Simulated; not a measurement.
# Li3N: a minimum-energy path by PAW and LAPW

Aim: the energy along a path in Li3N (atoms 1 slide by one cell vector a), by PAW and LAPW. All periodic images move together. Both runs start alike, so that frozen cores can be judged against all electrons.

All numbers below are computed with an electronic-structure code (DFT r²SCAN, scalar-relativistic).

### 1 The structure to begin with

The cell holds 4 atoms (Li3N): a = 3.610 Å, b = 3.610 Å, c = 3.855 Å, α = 90.00°, β = 90.00°, γ = 120.00°.

Structure file:

```xyz
4
Lattice="3.6097 0.0000 0.0000 -1.8049 3.1261 0.0000 0.0000 0.0000 3.8546" Properties=species:S:1:pos:R:3 pbc="T T T"
Li    0.0000    0.0000    1.9273
Li    0.0000    2.0841    0.0000
Li    1.8049    1.0420    0.0000
N     0.0000    0.0000    0.0000
```

Structure from a Materials Project entry, not relaxed further.

### 2 PAW with frozen cores

input.yaml reads:

```yaml
crystal:
  lattice:
    - [3.6097274002, 0.0, 0.0]
    - [-1.8048637001, 3.1261156293, 0.0]
    - [0.0, 0.0, 3.85463861]
  atoms:
    - { symbol: Li, position: [0.0, 0.0, 0.5] }
    - { symbol: Li, position: [0.3333333333, 0.6666666667, 0.0] }
    - { symbol: Li, position: [0.6666666667, 0.3333333333, 0.0] }
    - { symbol: "N", position: [0.0, 0.0, 0.0] }
kpoints:
  mp_grid: { grid: [7, 7, 6] }
scf:
  occupations: { method: fermi_dirac, width: 0.02 }
hamiltonian:
  xc: r2scan
  pseudopotentials: { kind: paw }
output:
  forces: true
neb:
  images: 5
  f_tol: 0.05
  max_iterations: 40
  relax_end_points: true
  final_atoms:
    - { symbol: Li, position: [1.0, 0.0, 0.5] }
    - { symbol: Li, position: [0.3333333333, 0.6666666667, 0.0] }
    - { symbol: Li, position: [0.6666666667, 0.3333333333, 0.0] }
    - { symbol: "N", position: [0.0, 0.0, 0.0] }
```

Command:

```bash
> dft run input.yaml --threads 4 --pin off --max-ram 8192MiB --backend cpu --events-out ev --progress --plain --runs-dir out
```

What it wrote, shortened:

```text
Warning: neb: disabling space-group detection — the band's intermediate images generally break the endpoint symmetry, so no spatial operation reduces the k-mesh or symmetrises the density, except that a semilocal band can use its path's symmetry ahead of convergence; time reversal is [...]
Warning: between the path's two end points as given, atom 0 moves 3.610 Å, but a periodic copy of its final position lies 0.000 Å from its initial position (atoms with a nearer copy: 1). The path is placed between the positions as given. If the final geometry was wrapped back into the [...]
Pseudopotentials: kind: paw
Pseudopotential: Li, paw, valence charge 3, recommended cutoff 500 eV (meta_gga)
Pseudopotential: N, paw, valence charge 5, recommended cutoff 500 eV (meta_gga)
Functional definition: r2SCAN
[...]
parallel-image band execution: 2 concurrent image workers
NEB image 0
Crystal: 4 atoms, lattice volume = 43.497 Å³
Basis set: ecut = 500 eV, 1119 PW (Γ), exchange–correlation on 108×108×120 points (64 copies of the dense FFT grid, shifted against one another)
Bands: 11, of which v1, the nominal top of the filled ones, is band 7 counted from 1 (6 counted from 0)
Symmetry: 1 space group operations
k-points: 148 of 294 (time reversal used)
[...]
SCF iter   1: F=-1001.983940 eV  HF=-1001.919248 eV  |F-HF|=6.47e-2  |Δ(HF+E_count)|=         —  Δρ=6.12e-3  dr2=2.54e-2  dr2_τ=7.44e-2  ethr=1.77e-3  ⟨swp⟩=5.3  Hψ=8772  notcnv=0
[...]
SCF iter   6: F=-1001.997552 eV  HF=-1001.997552 eV  |F-HF|=4.54e-8  |Δ(HF+E_count)|=   4.57e-8  Δρ=1.78e-5  dr2=6.65e-8  dr2_τ=1.12e-8  ethr=7.14e-10  ⟨swp⟩=3.0  Hψ=5850  notcnv=0
[...]
NSCF: frozen V_eff on 148 k-points
NEB image 6
[...]
  atom   3  Li     0.00000002     0.02846713     0.00000000
  atom   4  N     -0.00000004     0.00000000    -0.00000000
[...]
--- Band table (eV; the first three rows and the last of 148) ---
  k-point 0: bands = ["-45.5354", "-43.7384", "-43.3580", "-9.7206", "1.6307", "2.2553", "2.3723", "4.1068", "10.0083", "10.3349", "10.6175"]
[...]
this run last wrote the band of iteration 4 to <dir>
--- NEB band (7 images, 4 band iterations, 257 SCF iterations, 192 more in tests of the images' electronic states and relaxations of end points) ---
  forward barrier  = 1.647260 eV
  backward barrier = 1.647260 eV
  lagrangian_above_aufbau_ev (what the smearing adds, to first order; not taken off the barriers): saddle image -0.000000 eV, end points -0.000000 and -0.000000 eV
  climbing image's point = a first-order saddle point (lowest curvatures found: -3.73 and 0.79 eV/Å²)
  energies are F+E_penalty+E_count in eV, relative to image 0
  image     s (Å)  Δ vs image 0  max|band force component| (eV/Å)
      0    0.0000      0.000000                                 —
      1    0.5237      0.378804                          2.124e-2
      2    1.0475      1.197997                          4.005e-2
  *   3    1.5712      1.647260                          2.848e-2
      4    2.0950      1.197997                          4.005e-2
      5    2.6188      0.378804                          2.124e-2
      6    3.1425      0.000000                                 —
  saddle-point geometry (image 3):
  cell:  # Å, volume = 43.4974 Å³
    - [3.6097274002, 0.0, 0.0]
    - [-1.8048637001, 3.1261156293, 0.0]
    - [0.0, 0.0, 3.85463861]
  atoms:
    - { symbol: Li, position: [0.5000000001195849, 9.054937044885493e-16, 0.5] }
    - { symbol: Li, position: [0.3173054593840035, 0.6346109221882471, 1.008239792632395e-19] }
    - { symbol: Li, position: [0.6826945372777249, 0.3653890778117632, -3.0811791311894547e-20] }
    - { symbol: N, position: [3.2186866433324705e-9, -1.1124665481367304e-14, -4.1586730678544515e-21] }
```

It took 6.6 min on 4 threads of Intel Xeon Platinum 8259CL at 2.50GHz (Skylake/Cascade Lake), shared host; peak memory 1.1 GiB.

### 3 The band, image by image

The 5 inner images lie between the fixed ends 0 and 6. Energy is taken from image 0, and the path length is the program's own coordinate along the band.

| image | path (Å) | energy (eV) | Li1 x y z (Å) | band force (eV/Å) |
| --- | --- | --- | --- | --- |
| 0 | 0.000 | 0.0000 | 0.00 0.00 1.93 | - |
| 1 | 0.524 | 0.3788 | 0.60 0.00 1.93 | 0.021 |
| 2 | 1.047 | 1.1980 | 1.20 0.00 1.93 | 0.040 |
| 3* | 1.571 | 1.6473 | 1.80 0.00 1.93 | 0.028 |
| 4 | 2.095 | 1.1980 | 2.41 0.00 1.93 | 0.040 |
| 5 | 2.619 | 0.3788 | 3.01 0.00 1.93 | 0.021 |
| 6 | 3.142 | 0.0000 | 3.61 0.00 1.93 | - |

The star marks the climbing image.

image, energy (eV) and a bar:
```
        0      0.000 
        1      0.379 #######
        2      1.198 ######################
        3      1.647 ##############################
        4      1.198 ######################
        5      0.379 #######
        6      0.000
```

How the highest energy settled:

```csv
iteration,highest image above image 0 (eV),largest band force (eV/Å)
1,1.7472,0.992
2,1.6941,0.668
3,1.6473,0.040
4,1.6473,0.040
```

Positions of all images (Å):

```xyz
4
Lattice="3.610 0.000 0.000 -1.805 3.126 0.000 0.000 0.000 3.855" Properties=species:S:1:pos:R:3 pbc="T T T" image=0 dE=0.0000
Li    0.000    0.000    1.927
Li    0.000    2.084    0.000
Li    1.805    1.042    0.000
N     0.000    0.000    0.000
4
Lattice="3.610 0.000 0.000 -1.805 3.126 0.000 0.000 0.000 3.855" Properties=species:S:1:pos:R:3 pbc="T T T" image=1 dE=0.3788
Li    0.601    0.000    1.927
Li   -0.009    2.048    0.000
Li    1.796    1.078    0.000
N     0.018    0.000    0.000
4
Lattice="3.610 0.000 0.000 -1.805 3.126 0.000 0.000 0.000 3.855" Properties=species:S:1:pos:R:3 pbc="T T T" image=2 dE=1.1980
Li    1.202    0.000    1.927
Li   -0.011    2.004    0.000
Li    1.794    1.122    0.000
N     0.023    0.000    0.000
4
Lattice="3.610 0.000 0.000 -1.805 3.126 0.000 0.000 0.000 3.855" Properties=species:S:1:pos:R:3 pbc="T T T" image=3 dE=1.6473
Li    1.805    0.000    1.927
Li    0.000    1.984    0.000
Li    1.805    1.142    0.000
N     0.000    0.000    0.000
4
Lattice="3.610 0.000 0.000 -1.805 3.126 0.000 0.000 0.000 3.855" Properties=species:S:1:pos:R:3 pbc="T T T" image=4 dE=1.1980
Li    2.408    0.000    1.927
Li    0.011    2.004    0.000
Li    1.816    1.122    0.000
N    -0.023    0.000    0.000
4
Lattice="3.610 0.000 0.000 -1.805 3.126 0.000 0.000 0.000 3.855" Properties=species:S:1:pos:R:3 pbc="T T T" image=5 dE=0.3788
Li    3.008    0.000    1.927
Li    0.009    2.048    0.000
Li    1.814    1.078    0.000
N    -0.018    0.000    0.000
4
Lattice="3.610 0.000 0.000 -1.805 3.126 0.000 0.000 0.000 3.855" Properties=species:S:1:pos:R:3 pbc="T T T" image=6 dE=0.0000
Li    3.610    0.000    1.927
Li    0.000    2.084    0.000
Li    1.805    1.042    0.000
N     0.000    0.000    0.000
```

### 4 LAPW, all electrons

Changes to input.yaml since step 2:

```diff
@@ -16,3 +16,3 @@
   xc: r2scan
-  pseudopotentials: { kind: paw }
+  pseudopotentials: { kind: all_electron, lapw: { basis_error: 0.001 } }
 output:
```

Command:

```bash
> dft run input.yaml --threads 4 --pin off --max-ram 8192MiB --backend cpu --events-out ev --progress --plain --runs-dir out
```

What it wrote, shortened:

```text
Warning: neb: disabling space-group detection — the band's intermediate images generally break the endpoint symmetry, so no spatial operation reduces the k-mesh or symmetrises the density, except that a semilocal band can use its path's symmetry ahead of convergence; time reversal is [...]
Warning: between the path's two end points as given, atom 0 moves 3.610 Å, but a periodic copy of its final position lies 0.000 Å from its initial position (atoms with a nearer copy: 1). The path is placed between the positions as given. If the final geometry was wrapped back into the [...]
LAPW: plane waves up to 8.998 Å⁻¹, error target 1.0e-3 eV per atom; small_component_spin mean_spin; Li in spheres of 0.862 Å, 3 of its electrons in bands, Dirac shells []; N in spheres of 1.007 Å, 7 of its electrons in bands, Dirac shells []
[...]
Pseudopotentials: kind: all_electron
Pseudopotential: Li, LAPW, valence charge 3, Koelling and Harmon's equation, gaussian nucleus
Pseudopotential: N, LAPW, valence charge 7, Koelling and Harmon's equation, gaussian nucleus
[... 1 set-up line as earlier in the session ...]
[...]
parallel-image band execution: 2 concurrent image workers
NEB image 0
[...]
  lagrangian_above_aufbau_ev (what the smearing adds, to first order; not taken off the barriers): saddle image -0.000000 eV, end points -0.000000 and -0.000000 eV
  climbing image's point = a first-order saddle point (lowest curvatures found: -3.73 and 0.78 eV/Å²)
  energies are F+E_penalty+E_count in eV, relative to image 0
  image     s (Å)  Δ vs image 0  max|band force component| (eV/Å)
      0    0.0000      0.000000                                 —
      1    0.5237      0.378815                          2.132e-2
      2    1.0475      1.198324                          4.045e-2
  *   3    1.5712      1.647984                          2.899e-2
      4    2.0950      1.198324                          4.045e-2
      5    2.6188      0.378815                          2.132e-2
      6    3.1425     -0.000000                                 —
  saddle-point geometry (image 3):
  cell:  # Å, volume = 43.4974 Å³
    - [3.6097274002, 0.0, 0.0]
    - [-1.8048637001, 3.1261156293, 0.0]
    - [0.0, 0.0, 3.85463861]
  atoms:
    - { symbol: Li, position: [0.4999999999999984, 8.838699656266368e-16, 0.5] }
    - { symbol: Li, position: [0.3173082239704012, 0.63461644802278, 9.933317176085506e-20] }
    - { symbol: Li, position: [0.6826917760295904, 0.3653835519772304, -3.2610111943845924e-20] }
    - { symbol: N, position: [9.999812689406255e-15, -1.1151987300975506e-14, -7.371126626594356e-21] }
```

Run time: 12 min. Hardware: 4 threads of Intel Xeon Platinum 8259CL at 2.50GHz (Skylake/Cascade Lake), shared host; peak memory 1.4 GiB.

### 5 The band, image by image

Images 0 and 6 are the ends. Energies count from image 0; the path length is the program's own measure over all atoms.

| image | path (Å) | energy (eV) | Li1 x y z (Å) | band force (eV/Å) |
| --- | --- | --- | --- | --- |
| 0 | 0.000 | 0.0000 | 0.00 0.00 1.93 | - |
| 1 | 0.524 | 0.3788 | 0.60 0.00 1.93 | 0.021 |
| 2 | 1.047 | 1.1983 | 1.20 0.00 1.93 | 0.040 |
| 3* | 1.571 | 1.6480 | 1.80 0.00 1.93 | 0.029 |
| 4 | 2.095 | 1.1983 | 2.41 0.00 1.93 | 0.040 |
| 5 | 2.619 | 0.3788 | 3.01 0.00 1.93 | 0.021 |
| 6 | 3.142 | 0.0000 | 3.61 0.00 1.93 | - |

The star marks the climbing image.

image, energy (eV) and a bar:
```
        0      0.000 
        1      0.379 #######
        2      1.198 ######################
        3      1.648 ##############################
        4      1.198 ######################
        5      0.379 #######
        6      0.000
```

### 6 Results

```
                          quantity                  value
             PAW: barrier forwards                1.65 eV
            PAW: barrier backwards                1.65 eV
 PAW: second end relative to first               0.000 eV
                PAW: highest image  3 of 0 to 6, climbing
              PAW: band iterations                      4
            LAPW: barrier forwards                1.65 eV
           LAPW: barrier backwards                1.65 eV
LAPW: second end relative to first               0.000 eV
               LAPW: highest image  3 of 0 to 6, climbing
             LAPW: band iterations                      4
```

PAW: The barrier from the first end is 1.65 eV, 64 times kT at 300 K. The two ends lie within 1 meV of each other. The program found one negative curvature at the climbing image, so it is a first-order saddle. LAPW: The top lies 1.65 eV above the first end, or 64 kT at room temperature. The highest points differ by 1 meV between the methods. Since every periodic image moves, this is not the barrier of a lone defect. The price, with the outputs that each input asks for: 12 min for LAPW against 6.6 min for PAW, about 1.8 to one.
